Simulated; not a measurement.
Na₂Te (antifluorite), relaxed with r2SCAN, was run under altered settings. All numbers are computed, without spin polarisation but where a row says otherwise.

```
Te Na
1.0
     0.00000    3.63908    3.63908
     3.63908    0.00000    3.63908
     3.63908    3.63908    0.00000
Te Na
1 2
Direct
  0.00000 0.00000 0.00000
  0.25000 0.25000 0.25000
  0.75000 0.75000 0.75000
```

The base run's other keys:
```yaml
kpoints:
  mp_grid: { grid: [4, 4, 4] }
hamiltonian:
  xc: hse06
scf:
  occupations: { method: fixed }
  n_extra_bands: 4
```

It takes 12 iterations with 1893 plane waves at 420 eV and 8 k points, and leaves a mean stress of +0.10 GPa. The gap over this mesh is 2.886 eV.

Outcomes, with energy and stress as changes against the base:

| setting | outcome | ΔF (meV/atom) | Δ mean stress (GPa) | gap on the mesh (eV) | iterations |
| --- | --- | --- | --- | --- | --- |
| scf.exx.max_outer_iter: 2 | converged | 0.0 | 0.0 | 2.886 | 15 |
| PBE hybrid, exx coeff 0.75, omega 0.1 1/Å | converged | – | -0.7 | 5.552 | 17 |
| PBE hybrid, exx coeff 1.5, omega 0.5 1/Å | refused | – | – | – | – |
| scf.mixing.beta: 5.0 | refused | – | – | – | – |
| scf.convergence.dr2_threshold: 1e-12 | converged | 0.0 | 0.0 | 2.886 | 15 |

A dash marks a value that wasn't obtained or can't be compared. Stress is positive in compression.

- PBE hybrid, exx coeff 0.75, omega 0.1 1/Å. That is 75 % exact exchange, screened with ω = 0.1 1/Å, against HSE06's 25 % screened at 0.208 1/Å. The mean stress moves by -0.7 GPa and the gap on the mesh by +2.667 eV (to 5.552). Totals of different functionals aren't comparable. The program warns that on this mesh the truncation of the exchange isn't bounded, so part of the change can be an error of the mesh.
- PBE hybrid, exx coeff 1.5, omega 0.5 1/Å. It is rejected at once. Error: invalid value for `hamiltonian.xc.exx.coeff`: must be finite and in (0, 1]; got 1.5
- scf.mixing.beta: 5.0. The input is refused before any iteration. Error: invalid value for `scf.mixing.beta`: must be finite and in (0, 1]; got 5

Within 1 meV an atom, 0.1 GPa and 0.005 eV of the base stay: scf.exx.max_outer_iter: 2; scf.convergence.dr2_threshold: 1e-12.

Spin-orbit coupling is left out, which matters wherever the heavy atoms make up the band edges.

The stress of a hybrid is loosely converged in these runs.

The meshes of the hybrids are coarse, so their gaps aren't converged to the digits shown.
